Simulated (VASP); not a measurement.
# NbP: response to an epitaxial strain

NbP, I4_1md (no. 109), 8 atoms in the cell. PBE, relaxations at fixed in-plane lattice; PAW potentials Nb_sv, P (PBE set).

## Input

INCAR.step1:
```
SYSTEM = NbP
PREC     = Accurate       ! precision mode
ENCUT    = 400            ! plane-wave cutoff, eV
EDIFF    = 1E-8           ! SCF threshold, eV
ISMEAR   = 1              ! smearing method
SIGMA    = 0.2            ! smearing width, eV
LREAL    = .False.        ! projectors in reciprocal space
LASPH    = .True.         ! aspherical terms in the spheres
NELM     = 100            ! most SCF steps
ALGO     = Normal         ! electronic algorithm
LWAVE    = .False.        ! write WAVECAR
LCHARG   = .False.        ! write CHGCAR
IBRION   = 2              ! ionic algorithm
NSW      = 60             ! ionic steps
ISIF     = 3              ! what is computed and relaxed
EDIFFG   = -0.002         ! ionic threshold
POTIM    = 0.5            ! step
KPAR     = 8             
```

INCAR.step2, as INCAR.step1 but for:
```
+ LATTICE_CONSTRAINTS = .FALSE. .FALSE. .TRUE.
```

KPOINTS:
```
k-points
0
Gamma
  11 11 4
```

POSCAR.step1:
```
NbP
1.0
    3.3498465100      0.0000000000      0.0000000000
    0.0000000000      3.3498465100      0.0000000000
    0.0000000000      0.0000000000     11.4802163500
Nb P
4 4
Direct
    0.5000000000      0.0000000000      0.9998808000
    0.0000000000      0.0000000000      0.2498808000
    0.0000000000      0.5000000000      0.4998808000
    0.5000000000      0.5000000000      0.7498808000
    0.0000000000      0.5000000000      0.0827477700
    0.0000000000      0.0000000000      0.8327477700
    0.5000000000      0.0000000000      0.5827477700
    0.5000000000      0.5000000000      0.3327477700
```

POSCAR.step2:
```
NbP
1.0
    3.3437930767      0.0000000000      0.0000000000
    0.0000000000      3.3437930767      0.0000000000
    0.0000000000      0.0000000000     11.4139053921
Nb P
4 4
Direct
    0.5000000000      0.0000000000      0.0000474251
    0.0000000000      0.0000000000      0.2500474251
    0.0000000000      0.5000000000      0.5000474251
    0.5000000000      0.5000000000      0.7500474251
    0.0000000000      0.5000000000      0.0825811449
    0.0000000000      0.0000000000      0.8325811449
    0.5000000000      0.0000000000      0.5825811449
    0.5000000000      0.5000000000      0.3325811449
```

POSCAR.step4:
```
NbP
1.0
    3.2769172152      0.0000000000      0.0000000000
    0.0000000000      3.2769172152      0.0000000000
    0.0000000000      0.0000000000     11.4139053921
Nb P
4 4
Direct
    0.5000000000      0.0000000000      0.0000474251
    0.0000000000      0.0000000000      0.2500474251
    0.0000000000      0.5000000000      0.5000474251
    0.5000000000      0.5000000000      0.7500474251
    0.0000000000      0.5000000000      0.0825811449
    0.0000000000      0.0000000000      0.8325811449
    0.5000000000      0.0000000000      0.5825811449
    0.5000000000      0.5000000000      0.3325811449
```

POSCAR.step6:
```
NbP
1.0
    3.3103551459      0.0000000000      0.0000000000
    0.0000000000      3.3103551459      0.0000000000
    0.0000000000      0.0000000000     11.4139053921
Nb P
4 4
Direct
    0.5000000000      0.0000000000      0.0000474251
    0.0000000000      0.0000000000      0.2500474251
    0.0000000000      0.5000000000      0.5000474251
    0.5000000000      0.5000000000      0.7500474251
    0.0000000000      0.5000000000      0.0825811449
    0.0000000000      0.0000000000      0.8325811449
    0.5000000000      0.0000000000      0.5825811449
    0.5000000000      0.5000000000      0.3325811449
```

POSCAR.step8:
```
NbP
1.0
    3.3772310075      0.0000000000      0.0000000000
    0.0000000000      3.3772310075      0.0000000000
    0.0000000000      0.0000000000     11.4139053921
Nb P
4 4
Direct
    0.5000000000      0.0000000000      0.0000474251
    0.0000000000      0.0000000000      0.2500474251
    0.0000000000      0.5000000000      0.5000474251
    0.5000000000      0.5000000000      0.7500474251
    0.0000000000      0.5000000000      0.0825811449
    0.0000000000      0.0000000000      0.8325811449
    0.5000000000      0.0000000000      0.5825811449
    0.5000000000      0.5000000000      0.3325811449
```

POSCAR.step10:
```
NbP
1.0
    3.4106689382      0.0000000000      0.0000000000
    0.0000000000      3.4106689382      0.0000000000
    0.0000000000      0.0000000000     11.4139053921
Nb P
4 4
Direct
    0.5000000000      0.0000000000      0.0000474251
    0.0000000000      0.0000000000      0.2500474251
    0.0000000000      0.5000000000      0.5000474251
    0.5000000000      0.5000000000      0.7500474251
    0.0000000000      0.5000000000      0.0825811449
    0.0000000000      0.0000000000      0.8325811449
    0.5000000000      0.0000000000      0.5825811449
    0.5000000000      0.5000000000      0.3325811449
```

Commands (each step's output is kept before the next begins):
```
cat potpaw_PBE.64/Nb_sv/POTCAR potpaw_PBE.64/P/POTCAR > POTCAR
cp INCAR.step1 INCAR
cp POSCAR.step1 POSCAR
mpirun -np 8 vasp_std > vasp.out
# POSCAR: the relaxed cell with a and b scaled by 1
cp INCAR.step2 INCAR
cp POSCAR.step2 POSCAR
mpirun -np 8 vasp_std > vasp.out
cp CONTCAR POSCAR
mpirun -np 8 vasp_std > vasp.out
# POSCAR: the relaxed cell with a and b scaled by 0.98
cp POSCAR.step4 POSCAR
mpirun -np 8 vasp_std > vasp.out
cp CONTCAR POSCAR
mpirun -np 8 vasp_std > vasp.out
# POSCAR: the relaxed cell with a and b scaled by 0.99
cp POSCAR.step6 POSCAR
mpirun -np 8 vasp_std > vasp.out
cp CONTCAR POSCAR
mpirun -np 8 vasp_std > vasp.out
# POSCAR: the relaxed cell with a and b scaled by 1.01
cp POSCAR.step8 POSCAR
mpirun -np 8 vasp_std > vasp.out
cp CONTCAR POSCAR
mpirun -np 8 vasp_std > vasp.out
# POSCAR: the relaxed cell with a and b scaled by 1.02
cp POSCAR.step10 POSCAR
mpirun -np 8 vasp_std > vasp.out
cp CONTCAR POSCAR
mpirun -np 8 vasp_std > vasp.out
```

## Result

- d ln c / d ln a, c relaxed at each in-plane lattice: -0.93
- Biaxial modulus (GPa): 366

Cells held at set in-plane strains, c relaxed:

| In-plane strain (%) | c (Å) | In-plane stress (GPa, compression positive) | Energy (meV/atom) | Gap on the mesh (eV) |
|---|---|---|---|---|
| -2.0 | 11.6409 | 7.56 | 15.7 | 0.00 |
| -1.0 | 11.5236 | 3.72 | 4.1 | 0.00 |
| 0.0 | 11.4139 | -0.01 | 0.0 | 0.00 |
| 1.0 | 11.3120 | -3.61 | 3.2 | 0.03 |
| 2.0 | 11.2168 | -7.06 | 13.4 | 0.00 |

VASP 6.6.1 took 756 s on 8 cores (Intel Xeon Platinum 8488C (Sapphire Rapids)), a shared host.
